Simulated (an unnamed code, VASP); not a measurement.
Two plane-wave programs on Si

```
CELL_PARAMETERS angstrom
0.00000 2.71778 2.71778
2.71778 0.00000 2.71778
2.71778 2.71778 0.00000
ATOMIC_POSITIONS crystal
Si 0.00000 0.00000 0.00000
Si 0.25000 0.25000 0.25000
```

The cell was built by a generator and needn't be a form met in nature.

Alike in both runs: functional r2SCAN; dispersion rVV10; k mesh 10 × 10 × 10; occupations gaussian, width 0.02 eV; no spin polarisation.

The unnamed code relaxed the structure, and its values are those at the end. VASP's run is a single point on that final structure, the one shown.

|  | VASP | unnamed code |
| --- | --- | --- |
| version | VASP 6.6.1 | unnamed code |
| potentials or method | VASP PAW PBE potentials, release 64 (Si) | scalar-relativistic, plane waves, PAW |
| plane-wave cutoff (eV) | 520 | 500 |
| valence electrons in the cell | 8 | 8 |

```tsv
	VASP	unnamed code	unnamed code less VASP
gap on the k mesh at the Fermi level (eV)	0.75	0.74	-0.013
least direct gap on the mesh (eV)	2.75	2.73	-0.015
pressure (GPa)	-0.2	0.0	+0.22
```

Caveats: the PAW data sets were made with another functional, which shifts forces and pressure a little (VASP). A k mesh can miss the band edges. r2SCAN opens gaps a little over a GGA but as a rule still falls short of measured ones.

Time and hardware:

|  | unnamed code | VASP |
| --- | --- | --- |
| wall time | 6.7 s | not given |
| run on | 2 threads | 1 core |
| processor | Intel Xeon Platinum 8488C (Sapphire Rapids) | Intel Xeon Platinum 8488C (Sapphire Rapids) |
| launch command | `dft run input.yaml --threads 2 --pin off --max-ram 5120MiB --backend cpu --events-out ev --progress --plain --runs-dir out` | `mpirun -np 1 vasp_std > vasp.out` |

Each time is that of a single run on a shared host, so it is rough. The unnamed code's time covers its whole relaxation, of 4 steps. The unnamed code was a development build. These times show the scale of the cost.
